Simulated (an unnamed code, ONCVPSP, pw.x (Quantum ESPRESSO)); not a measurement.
From atom to crystal: ONCV potential for niobium (Nb)

ONCVPSP 4.0.1 input, shortened (lines: element, Z, core and valence counts, functional; n l f; lmax; l rc ep ncon nbas qcut; lloc lpopt rc5 dvloc0; l nproj debl; icmod fcfact rcfact), PBE, scalar-relativistic:

```
  Nb 41.00    6    4        4      upf
    1    0    2.00
    2    0    2.00
    2    1    6.00
    3    0    2.00
    3    1    6.00
    3    2   10.00
    4    0    2.00
    4    1    6.00
    4    2    4.00
    5    0    1.00
    2
    0    2.00    0.00    4    7    7.20
    1    1.85    0.00    4    7    7.70
    2    1.95    0.00    3    7    4.60
    4    5    1.45    2.00
    0    2    0.50
    1    1    3.40
    2    2    0.60
    0    0.00    0.00
```

Atomic tests: cutoffs needed: 23 Ha and 54 Ha (the cutoffs (Ha) at which the residual kinetic energy of the hardest occupied pseudo-wave falls to 1 and 0.1 mHa per electron); ghost test: no bound ghost flagged; no localised positive-energy state flagged; configuration tests: 1 of 4 tests not solved or not reliable.

Crystal test: bcc Nb in pw.x 7.5, no spin, 14³ k-points, Fermi–Dirac smearing 0.01 Ry, cutoffs 50/200 Ry. The reference is all-electron LAPW (unnamed code) with the same functional, mesh and smearing; V0 and B0 come from Birch–Murnaghan fits to the pressures at five volumes. Errors are pseudo minus all-electron; Δ is the rms difference of the E(V) curves that follow from these fits, minima aligned, over ±6 % about the mean V0. Mesh and smearing are coarse, so the numbers serve the comparison and aren't converged zero-temperature values; the lattice is a test structure that the element need not adopt.

All-electron: a0 = 3.314 Å (V0 = 18.20 Å³/atom), B0 = 167.9 GPa.

Question: How far does the potential miss the all-electron equation of state?

Answer: mean pressure error (GPa): -1.51; a0 (Å): 3.304; a0 error (%): -0.30; B0 error (%): +3.1; Δ (meV/atom): 6.0. Atomic configuration tests: 1 of 4 tests not solved or not reliable.

```
V (Å³/atom)  P all-electron (GPa)  P pseudo (GPa)
     17.270                  9.63            8.11
     17.725                  4.62            3.10
     18.179                  0.16           -1.36
     18.633                 -3.83           -5.33
     19.088                 -7.38           -8.87
```

Question: At the middle volume, how do free energy and pressure move when the wave cutoff is lowered (ecutrho kept at four times it)?

Answer:

```json
{"cutoff (Ry)": "22", "shift of F (meV/atom)": "+822.0", "shift of P (GPa)": "-28.02"}
{"cutoff (Ry)": "30", "shift of F (meV/atom)": "+202.9", "shift of P (GPa)": "-4.42"}
{"cutoff (Ry)": "40", "shift of F (meV/atom)": "+26.9", "shift of P (GPa)": "-1.40"}
```

The 8 pw.x runs together took about 60 s on one core of a shared server CPU.
